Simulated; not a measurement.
# (11,0) C nanotube: bands under strain

Wanted: the relaxed geometry and the bands of the (11,0) C nanotube.

Calculated with an electronic-structure code; DFT PBE, plane waves, PAW; relaxation of a wire's period, in the first sound run; inputs show where later runs differ.

## (1) The structure

The cell holds 44 atoms: 44 C. Its edges and angles: a = 15.412 Å, b = 15.324 Å, c = 4.260 Å, α = 90.0°, β = 90.0°, γ = 90.0°. Vacuum lies along a and b. The structure's axis is c.

## (2) Relaxing the period

Band widths follow the bond lengths, so the wire is relaxed first. The atoms and the third cell vector are free; the box across stays fixed as vacuum. A Fermi-Dirac smearing is set since the result may be a metal. The pressure printed is a third of the stress's trace over the whole box, vacuum included; only the stress along the axis is relaxed.

Contents of input.yaml:

```yaml
crystal:
  lattice:
    - [15.412, 0.0, 0.0]
    - [0.0, 15.324, 0.0]
    - [0.0, 0.0, 4.26]
  atoms:
    - { symbol: C, position: [0.231924367, 0.579167139, 0.0] }
    - { symbol: C, position: [0.231924367, 0.420839522, 0.0] }
    - { symbol: C, position: [0.317033987, 0.712360807, 0.0] }
    - { symbol: C, position: [0.317033987, 0.287645854, 0.0] }
    - { symbol: C, position: [0.460231524, 0.778132477, 0.0] }
    - { symbol: C, position: [0.460231524, 0.221874184, 0.0] }
    - { symbol: C, position: [0.616052772, 0.755600107, 0.0] }
    - { symbol: C, position: [0.616052772, 0.244406554, 0.0] }
    - { symbol: C, position: [0.735025585, 0.651917567, 0.0] }
    - { symbol: C, position: [0.735025585, 0.348089094, 0.0] }
    - { symbol: C, position: [0.779376937, 0.500003331, 0.0] }
    - { symbol: C, position: [0.231924367, 0.579167139, 0.333333333] }
    - { symbol: C, position: [0.231924367, 0.420839522, 0.333333333] }
    - { symbol: C, position: [0.317033987, 0.712360807, 0.333333333] }
    - { symbol: C, position: [0.317033987, 0.287645854, 0.333333333] }
    - { symbol: C, position: [0.460231524, 0.778132477, 0.333333333] }
    - { symbol: C, position: [0.460231524, 0.221874184, 0.333333333] }
    - { symbol: C, position: [0.616052772, 0.755600107, 0.333333333] }
    - { symbol: C, position: [0.616052772, 0.244406554, 0.333333333] }
    - { symbol: C, position: [0.735025585, 0.651917567, 0.333333333] }
    - { symbol: C, position: [0.735025585, 0.348089094, 0.333333333] }
    - { symbol: C, position: [0.779376937, 0.500003331, 0.333333333] }
    - { symbol: C, position: [0.220607319, 0.500003331, 0.5] }
    - { symbol: C, position: [0.26495867, 0.651917567, 0.5] }
    - { symbol: C, position: [0.26495867, 0.348089094, 0.5] }
    - { symbol: C, position: [0.383931484, 0.755600107, 0.5] }
    - { symbol: C, position: [0.383931484, 0.244406554, 0.5] }
    - { symbol: C, position: [0.539752732, 0.778132477, 0.5] }
    - { symbol: C, position: [0.539752732, 0.221874184, 0.5] }
    - { symbol: C, position: [0.682950269, 0.712360807, 0.5] }
    - { symbol: C, position: [0.682950269, 0.287645854, 0.5] }
    - { symbol: C, position: [0.768059889, 0.579167139, 0.5] }
    - { symbol: C, position: [0.768059889, 0.420839522, 0.5] }
    - { symbol: C, position: [0.220607319, 0.500003331, 0.833333333] }
    - { symbol: C, position: [0.26495867, 0.651917567, 0.833333333] }
    - { symbol: C, position: [0.26495867, 0.348089094, 0.833333333] }
    - { symbol: C, position: [0.383931484, 0.755600107, 0.833333333] }
    - { symbol: C, position: [0.383931484, 0.244406554, 0.833333333] }
    - { symbol: C, position: [0.539752732, 0.778132477, 0.833333333] }
    - { symbol: C, position: [0.539752732, 0.221874184, 0.833333333] }
    - { symbol: C, position: [0.682950269, 0.712360807, 0.833333333] }
    - { symbol: C, position: [0.682950269, 0.287645854, 0.833333333] }
    - { symbol: C, position: [0.768059889, 0.579167139, 0.833333333] }
    - { symbol: C, position: [0.768059889, 0.420839522, 0.833333333] }
kpoints:
  mp_grid: { grid: [1, 1, 19] }
scf:
  occupations: { method: fermi_dirac, width: 0.05 }
hamiltonian:
  xc: pbe
relax:
  cell: { fix: [a, b, alpha, beta, gamma] }
  max_steps: 45
  f_tol: 0.03
```

On the command line:

```sh
dft run input.yaml --threads 4 --pin off --max-ram 16384MiB --backend cpu --events-out ev --progress --plain --runs-dir out
```

Numbers of over 12 decimals in the logs are rounded to 6 here.

Output:

```text
Engine: dft, aarch64-unknown-linux-gnu
Pseudopotentials: kind: paw
Pseudopotential: C, paw, valence charge 4, recommended cutoff 420 eV (normal), C.paw
Functional definition: PBE
  parameter kappa = 0.804
  parameter beta = 0.066725
  exchange = pbe_x(kappa = kappa, mu = beta*pi^2/3)
  correlation = pbe_c(beta = beta)
Crystal: 44 atoms, lattice volume = 1006.099 Å³
Basis set: ecut = 420 eV, 19587 PW (Γ), exchange–correlation on 216×216×60 points (8 copies of the dense FFT grid, shifted against one another)
Bands: 132, of which v1, the nominal top of the filled ones, is band 88 counted from 1 (87 counted from 0)
Symmetry: 8 space group operations
Space group: Pmma (ITA 51), of the structure as read, at distance tolerance 1.0e-4 Å
k-points: 10 of 19
Non-local potential: C, projectors of the file, l = 0: 2, l = 1: 2, l = 2: 1
PAW form: soft (Blöchl's): semilocal exchange-correlation on the pseudo side does not see the compensation charge
PAW one-centre angular grid: C, 110 points (default); XC on 64 Gauss nodes
Initial density: superposition of atomic densities (neutral atoms: chi_scale 0, normalization atom), corrected by the library's trained network
Initial wavefunctions: pseudopotential atomic-orbital guess
Functional: x = pbe(κ = 0.804, μ = 0.219515), c = pbe(β = 0.066725)
SCF iter   1: F=—  HF=-11036.684996 eV  |F-HF|=—  |Δ(HF+E_count)|=         —  Δρ=2.61e-3  dr2=9.51e-2  ethr=1.77e-3  ⟨swp⟩=12.1  Hψ=8717  notcnv=0  defer=226
preconditioner: auto → Resta (q_TF=auto, 2.040 Å⁻¹)  ε∞=2.2  [insulator: Δε(μ)=0.799 eV  Ē_g=14.393 eV  σ=0.050 eV  W_gap=1.00  n_scr=144 (ndim 8)  ℏωp=15.5 eV  f_vac=0.584  D(μ)=0.00/eV (n_scr^D=0)  ε∞_Penn≈2.2  vacuum switching on, ρ_ref=1.5e-2 e/Å³]
SCF iter   2: F=—  HF=-11036.693226 eV  |F-HF|=—  |Δ(HF+E_count)|=   8.23e-3  Δρ=1.30e-3  dr2=1.19e-2  ethr=5.40e-5  ⟨swp⟩=2.0  Hψ=2067  notcnv=0  defer=321
SCF iter   3: F=—  HF=-11036.698998 eV  |F-HF|=—  |Δ(HF+E_count)|=   5.77e-3  Δρ=4.19e-4  dr2=1.30e-3  ethr=6.78e-6  ⟨swp⟩=2.2  Hψ=1478  notcnv=0  defer=321
SCF iter   4: F=—  HF=-11036.703676 eV  |F-HF|=—  |Δ(HF+E_count)|=   4.68e-3  Δρ=6.09e-5  dr2=3.13e-5  ethr=7.41e-7  ⟨swp⟩=3.0  Hψ=2092  notcnv=0  defer=321
SCF iter   5: F=—  HF=-11036.704195 eV  |F-HF|=—  |Δ(HF+E_count)|=   5.20e-4  Δρ=2.54e-5  dr2=2.51e-5  ethr=1.78e-8  ⟨swp⟩=2.0  Hψ=1909  notcnv=0  defer=323
SCF iter   6: F=—  HF=-11036.704190 eV  |F-HF|=—  |Δ(HF+E_count)|=   5.06e-6  Δρ=7.49e-6  dr2=9.22e-7  ethr=1.42e-8  ⟨swp⟩=2.0  Hψ=1547  notcnv=0  defer=323
SCF iter   7: F=—  HF=-11036.704191 eV  |F-HF|=—  |Δ(HF+E_count)|=   7.45e-7  Δρ=3.47e-6  dr2=2.97e-7  ethr=5.68e-11  ⟨swp⟩=5.0  Hψ=4473  notcnv=0
SCF iter   8: F=-11036.704191 eV  HF=-11036.704191 eV  |F-HF|=2.58e-8  |Δ(HF+E_count)|=   2.70e-7  Δρ=1.05e-6  dr2=7.36e-9  ethr=5.68e-11  ⟨swp⟩=4.0  Hψ=3789  notcnv=0
SCF 1 converged in 8 iterations: F = -11036.704191 eV  dr2 = 7.36e-9
  greatest PAW one-centre occupation: 0.675 electrons in one spin orbital (limit 2), on the C atom at site 38 (counted from 0), in its partial waves of l = 0
relax step   1: F+E_penalty+E_count = -11036.70419128 eV  Δ(F+E_penalty+E_count) = +0.000e0 eV  max|allowed force component| = 2.543e-1 eV/Å  Δτ_max = 0.0000 Å  P = +1.969 GPa  Ω = 1006.099 Å³  fix = [a, b, alpha, beta, gamma]  reactions: a +2.203, b +2.203 GPa  (8 SCF iters, dr2 threshold 1.00e-7 eV, accepted)
Crystal: 44 atoms, lattice volume = 1007.338 Å³
Basis set: ecut = 420 eV, 19619 PW (Γ), exchange–correlation on 216×216×60 points (8 copies of the dense FFT grid, shifted against one another)
Initial density: handed on by an earlier stage of this run
Initial wavefunctions: those handed on with the density
iter 1 solved again at ethr=2.67e-4 eV; its pass at ethr=3.10e-3 eV (dr2=4.70e-1 eV) is discarded
SCF iter   1: F=—  HF=-11036.975291 eV  |F-HF|=—  |Δ(HF+E_count)|=         —  Δρ=7.29e-3  dr2=4.61e-1  ethr=2.67e-4  ⟨swp⟩=5.8  Hψ=5814  notcnv=0  defer=1
preconditioner: auto → Resta (q_TF=auto, 2.040 Å⁻¹)  ε∞=2.2  [insulator: Δε(μ)=0.864 eV  Ē_g=14.184 eV  σ=0.050 eV  W_gap=1.00  n_scr=144 (ndim 8)  ℏωp=15.5 eV  f_vac=0.582  D(μ)=0.00/eV (n_scr^D=0)  ε∞_Penn≈2.2  vacuum switching on, ρ_ref=1.5e-2 e/Å³]
SCF iter   2: F=—  HF=-11036.847077 eV  |F-HF|=—  |Δ(HF+E_count)|=   1.28e-1  Δρ=2.76e-3  dr2=3.34e-2  ethr=2.62e-4  ⟨swp⟩=4.6  Hψ=2568  notcnv=0  defer=31
SCF iter   3: F=—  HF=-11036.840231 eV  |F-HF|=—  |Δ(HF+E_count)|=   6.85e-3  Δρ=9.10e-4  dr2=4.81e-3  ethr=1.90e-5  ⟨swp⟩=2.3  Hψ=1772  notcnv=0  defer=32
SCF iter   4: F=—  HF=-11036.839279 eV  |F-HF|=—  |Δ(HF+E_count)|=   9.52e-4  Δρ=5.78e-5  dr2=2.83e-5  ethr=2.73e-6  ⟨swp⟩=2.0  Hψ=1696  notcnv=0  defer=32
SCF iter   5: F=—  HF=-11036.839741 eV  |F-HF|=—  |Δ(HF+E_count)|=   4.62e-4  Δρ=1.91e-5  dr2=2.06e-5  ethr=2.50e-9  ⟨swp⟩=5.0  Hψ=4740  notcnv=0
SCF iter   6: F=-11036.839736 eV  HF=-11036.839737 eV  |F-HF|=1.72e-6  |Δ(HF+E_count)|=   3.23e-6  Δρ=7.71e-6  dr2=2.00e-6  ethr=2.50e-9  ⟨swp⟩=3.0  Hψ=4286  notcnv=0
SCF 2 converged in 6 iterations: F = -11036.839736 eV  dr2 = 2.00e-6
  greatest PAW one-centre occupation: 0.672 electrons in one spin orbital (limit 2), on the C atom at site 33 (counted from 0), in its partial waves of l = 0
relax step   2: F+E_penalty+E_count = -11036.83973569 eV  Δ(F+E_penalty+E_count) = -1.355e-1 eV  max|allowed force component| = 1.663e-1 eV/Å  Δτ_max = 0.0306 Å  P = +0.627 GPa  Ω = 1007.338 Å³  energy of the carried Pulay correction = -1.615e-3 eV  fix = [a, b, alpha, beta, gamma]  reactions: a +0.680, b +0.680 GPa  (6 SCF iters, dr2 threshold 4.40e-6 eV, accepted)
Crystal: 44 atoms, lattice volume = 1008.404 Å³
Basis set: ecut = 420 eV, 19627 PW (Γ), exchange–correlation on 216×216×60 points (8 copies of the dense FFT grid, shifted against one another)
iter 1 solved again at ethr=4.22e-5 eV; its pass at ethr=3.10e-3 eV (dr2=7.42e-2 eV) is discarded
SCF iter   1: F=—  HF=-11036.880475 eV  |F-HF|=—  |Δ(HF+E_count)|=         —  Δρ=3.00e-3  dr2=7.88e-2  ethr=4.22e-5  ⟨swp⟩=3.2  Hψ=4950  notcnv=0  defer=1
preconditioner: auto → Resta (q_TF=auto, 2.040 Å⁻¹)  ε∞=2.2  [insulator: Δε(μ)=0.904 eV  Ē_g=14.178 eV  σ=0.050 eV  W_gap=1.00  n_scr=144 (ndim 8)  ℏωp=15.5 eV  f_vac=0.581  D(μ)=0.00/eV (n_scr^D=0)  ε∞_Penn≈2.2  vacuum switching on, ρ_ref=1.5e-2 e/Å³]
SCF iter   2: F=—  HF=-11036.858118 eV  |F-HF|=—  |Δ(HF+E_count)|=   2.24e-2  Δρ=1.15e-3  dr2=5.94e-3  ethr=4.22e-5  ⟨swp⟩=2.0  Hψ=2193  notcnv=0
SCF iter   3: F=—  HF=-11036.856811 eV  |F-HF|=—  |Δ(HF+E_count)|=   1.31e-3  Δρ=3.73e-4  dr2=7.85e-4  ethr=3.38e-6  ⟨swp⟩=3.0  Hψ=2051  notcnv=0
[...]
SCF 5 converged in 5 iterations: F = -11036.860339 eV  dr2 = 9.20e-11
  greatest PAW one-centre occupation: 0.671 electrons in one spin orbital (limit 2), on the C atom at site 43 (counted from 0), in its partial waves of l = 0
relax step   5: F+E_penalty+E_count = -11036.86033893 eV  Δ(F+E_penalty+E_count) = -2.675e-3 eV  max|allowed force component| = 1.404e-3 eV/Å  Δτ_max = 0.0000 Å  P = -0.002 GPa  Ω = 1008.442 Å³  fix = [a, b, alpha, beta, gamma]  reactions: a -0.003, b -0.001 GPa  stress off target by 3.75e-3 GPa on what of the cell is left free  SCF on the basis re-selected at this cell (its energy is not comparable with the rows above)  (5 SCF iters)
basis re-selected at this cell: Δ(F+E_penalty+E_count) = -2.675e-3 eV, ΔP = +0.006 GPa vs the last step (what re-selecting the basis moved, of the pressure what is left beyond the Pulay correction that the steps carried, after the strain that the cell walked since its last selection, with what the two solves' SCF thresholds leave and, on support functions, any second-order correction that the steps lacked; it is no m [...]
SCF converged after 5 iterations
Free energy (F): -11036.860339 eV
Harris-Foulkes:  -11036.860339 eV  (|F-HF|=4.11e-10)
Internal energy: -11036.860308 eV  (E = F + TS)
E sigma→0 (E₀):  -11036.860323 eV
Entropy (-TS):   -0.000031 eV (-0.001 meV/atom)
Fermi energy:    0.155667 eV
--- Per-component energies (eV) ---
  E_band       = -1599.770416
  E_kinetic    = 3992.381133
  E_local      = -34530.714453  (includes V_loc(G=0)·N_el)
  E_nonlocal   = 1199.675772
  E_hartree    = 15323.609716
  E_xc         = -2108.431994
  E_vxc        = -2609.999557  (∫ρ·V_xc dr)
  E_paw        = -4370.309742  (= ΣΔE_a)
  E_vpaw       = -298.333749  (= ΣTr[D̂ρ^β])
  E_aug_tail   = 0.000328  (compensation charges beyond the density's cutoff)
  E_ewald      = 9456.928932
  E_smearing   = -0.000031  (= −TS)
  E_closure    = -0.000000  (closes the sum)
  Σ components = -11036.860339   (vs F -11036.860339, Δ=0.00e0)
--- Forces (eV/Å), atoms counted from 1 ---
  atom   1  C     -0.00004953     0.00003347    -0.00128394
  atom   2  C     -0.00004953    -0.00003347    -0.00128394
  atom   3  C      0.00005857     0.00007353    -0.00133671
  atom   4  C      0.00005857    -0.00007353    -0.00133671
  atom   5  C      0.00001848     0.00004272    -0.00136441
  atom   6  C      0.00001848    -0.00004272    -0.00136441
  atom   7  C     -0.00004776     0.00006407    -0.00140418
  atom   8  C     -0.00004776    -0.00006407    -0.00140418
  atom   9  C      0.00000106     0.00009967    -0.00130056
  atom  10  C      0.00000106    -0.00009967    -0.00130056
  atom  11  C      0.00003656     0.00000000    -0.00128808
  atom  12  C     -0.00004953     0.00003347     0.00128394
  atom  13  C     -0.00004953    -0.00003347     0.00128394
  atom  14  C      0.00005857     0.00007353     0.00133671
  atom  15  C      0.00005857    -0.00007353     0.00133671
  atom  16  C      0.00001848     0.00004272     0.00136441
  atom  17  C      0.00001848    -0.00004272     0.00136441
  atom  18  C     -0.00004776     0.00006407     0.00140418
  atom  19  C     -0.00004776    -0.00006407     0.00140418
  atom  20  C      0.00000106     0.00009967     0.00130056
  atom  21  C      0.00000106    -0.00009967     0.00130056
  atom  22  C      0.00003656     0.00000000     0.00128808
  atom  23  C     -0.00003656     0.00000000    -0.00128808
  atom  24  C     -0.00000106     0.00009967    -0.00130056
  atom  25  C     -0.00000106    -0.00009967    -0.00130056
  atom  26  C      0.00004776     0.00006407    -0.00140418
  atom  27  C      0.00004776    -0.00006407    -0.00140418
  atom  28  C     -0.00001848     0.00004272    -0.00136441
  atom  29  C     -0.00001848    -0.00004272    -0.00136441
  atom  30  C     -0.00005857     0.00007353    -0.00133671
  atom  31  C     -0.00005857    -0.00007353    -0.00133671
  atom  32  C      0.00004953     0.00003347    -0.00128394
  atom  33  C      0.00004953    -0.00003347    -0.00128394
  atom  34  C     -0.00003656     0.00000000     0.00128808
  atom  35  C     -0.00000106     0.00009967     0.00130056
  atom  36  C     -0.00000106    -0.00009967     0.00130056
  atom  37  C      0.00004776     0.00006407     0.00140418
  atom  38  C      0.00004776    -0.00006407     0.00140418
  atom  39  C     -0.00001848     0.00004272     0.00136441
  atom  40  C     -0.00001848    -0.00004272     0.00136441
  atom  41  C     -0.00005857     0.00007353     0.00133671
  atom  42  C     -0.00005857    -0.00007353     0.00133671
  atom  43  C      0.00004953     0.00003347     0.00128394
  atom  44  C      0.00004953    -0.00003347     0.00128394
  max |Σ_I F_I| component: 1.73e-18 eV/Å
--- Stress (GPa, compression-positive) ---
       -0.002682       0.000000      -0.000000
        0.000000      -0.000649      -0.000000
       -0.000000      -0.000000      -0.003746
  P = ⅓ Tr σ = -0.0024 GPa (-0.024 kbar)
--- Relaxed structure (4 steps of the walk, 4 accepted, 1 SCFs on fresh bases) ---
  F+E_penalty+E_count = -11036.86033893 eV   max|allowed force component| = 1.404e-3 eV/Å   (the final SCF, on the basis selected at the relaxed cell)
  cell:  # Å, volume = 1008.4417 Å³
    - [15.412, 0.0, 0.0]
    - [0.0, 15.324, 0.0]
    - [0.0, 0.0, 4.269919]
  atoms:
    - { symbol: C, position: [0.229235, 0.579958, 0.000342592] }
    - { symbol: C, position: [0.229235, 0.420042, 0.000342592] }
    - { symbol: C, position: [0.315206, 0.714483, 0.000341718] }
    - { symbol: C, position: [0.315206, 0.285517, 0.000341718] }
    - { symbol: C, position: [0.459840, 0.780918, 0.00034285] }
    - { symbol: C, position: [0.459840, 0.219082, 0.00034285] }
    - { symbol: C, position: [0.617225, 0.758157, 0.000342175] }
    - { symbol: C, position: [0.617225, 0.241843, 0.000342175] }
    - { symbol: C, position: [0.737395, 0.653436, 0.000343155] }
    - { symbol: C, position: [0.737395, 0.346564, 0.000343155] }
    - { symbol: C, position: [0.782197, 0.5, 0.000341765] }
    - { symbol: C, position: [0.229235, 0.579958, 0.332991] }
    - { symbol: C, position: [0.229235, 0.420042, 0.332991] }
    - { symbol: C, position: [0.315206, 0.714483, 0.332992] }
    - { symbol: C, position: [0.315206, 0.285517, 0.332992] }
    - { symbol: C, position: [0.459840, 0.780918, 0.332990] }
    - { symbol: C, position: [0.459840, 0.219082, 0.332990] }
    - { symbol: C, position: [0.617225, 0.758157, 0.332991] }
    - { symbol: C, position: [0.617225, 0.241843, 0.332991] }
    - { symbol: C, position: [0.737395, 0.653436, 0.332990] }
    - { symbol: C, position: [0.737395, 0.346564, 0.332990] }
    - { symbol: C, position: [0.782197, 0.5, 0.332992] }
    - { symbol: C, position: [0.217803, 0.5, 0.500342] }
    - { symbol: C, position: [0.262605, 0.653436, 0.500343] }
    - { symbol: C, position: [0.262605, 0.346564, 0.500343] }
    - { symbol: C, position: [0.382775, 0.758157, 0.500342] }
    - { symbol: C, position: [0.382775, 0.241843, 0.500342] }
    - { symbol: C, position: [0.540160, 0.780918, 0.500343] }
    - { symbol: C, position: [0.540160, 0.219082, 0.500343] }
    - { symbol: C, position: [0.684794, 0.714483, 0.500342] }
    - { symbol: C, position: [0.684794, 0.285517, 0.500342] }
    - { symbol: C, position: [0.770765, 0.579958, 0.500343] }
    - { symbol: C, position: [0.770765, 0.420042, 0.500343] }
    - { symbol: C, position: [0.217803, 0.5, 0.832992] }
    - { symbol: C, position: [0.262605, 0.653436, 0.832990] }
    - { symbol: C, position: [0.262605, 0.346564, 0.832990] }
    - { symbol: C, position: [0.382775, 0.758157, 0.832991] }
    - { symbol: C, position: [0.382775, 0.241843, 0.832991] }
    - { symbol: C, position: [0.540160, 0.780918, 0.832990] }
    - { symbol: C, position: [0.540160, 0.219082, 0.832990] }
    - { symbol: C, position: [0.684794, 0.714483, 0.832992] }
    - { symbol: C, position: [0.684794, 0.285517, 0.832992] }
    - { symbol: C, position: [0.770765, 0.579958, 0.832991] }
    - { symbol: C, position: [0.770765, 0.420042, 0.832991] }
```

Wall time 2.1 min (4 threads of Arm Neoverse V2, shared host); peak memory 3.6 GiB.

The steps of the relaxation:

```csv
step,energy less that of the first step (eV),largest force component (eV/Å),pressure (GPa),volume (Å³)
1,0.0000,0.2543,1.97,1006.10
2,-0.1355,0.1663,0.63,1007.34
3,-0.1529,0.0551,0.00,1008.40
4,-0.1535,0.0012,-0.01,1008.44
5*,-0.1561,0.0014,0.00,1008.44
```

Relaxation steps marked * repeat the geometry before them on a plane-wave basis chosen anew for their cell, so energy and pressure can jump there.

The run keeps the 8 symmetry operations that it works with, so distortions that break them were not tested.

```csv
cell as run,before,after,change
c (Å),4.260,4.270,+0.2 %
```

The atoms that moved most (Å, along periodic axes as changes of fractional coordinates times the final cell, across vacuum about the mean position):

```csv
atom,dx,dy,dz,length
C34,-0.043,0.000,-0.001,0.043
C23,-0.043,0.000,0.001,0.043
C22,0.043,0.000,-0.001,0.043
C11,0.043,0.000,0.001,0.043
C12,-0.042,0.012,-0.001,0.043
C1,-0.042,0.012,0.001,0.043
C13,-0.042,-0.012,-0.001,0.043
C2,-0.042,-0.012,0.001,0.043
```

Numbers from this step:

| Quantity | Value |
| --- | --- |
| cell length along the wire | 4.270 Å |

The cell's length comes to 4.270 Å with spin left out.

[end of part 1 of 3]

[Logs are printed without paths, hosts, clocks, repeated set-up lines and the standing remarks that a program may print on its own settings, such as how far it seeks lower states.]

[Hosts, paths, dates, database ids (printed as entryN), source tags and the programs' standing remarks are cut or masked in the printed files.]
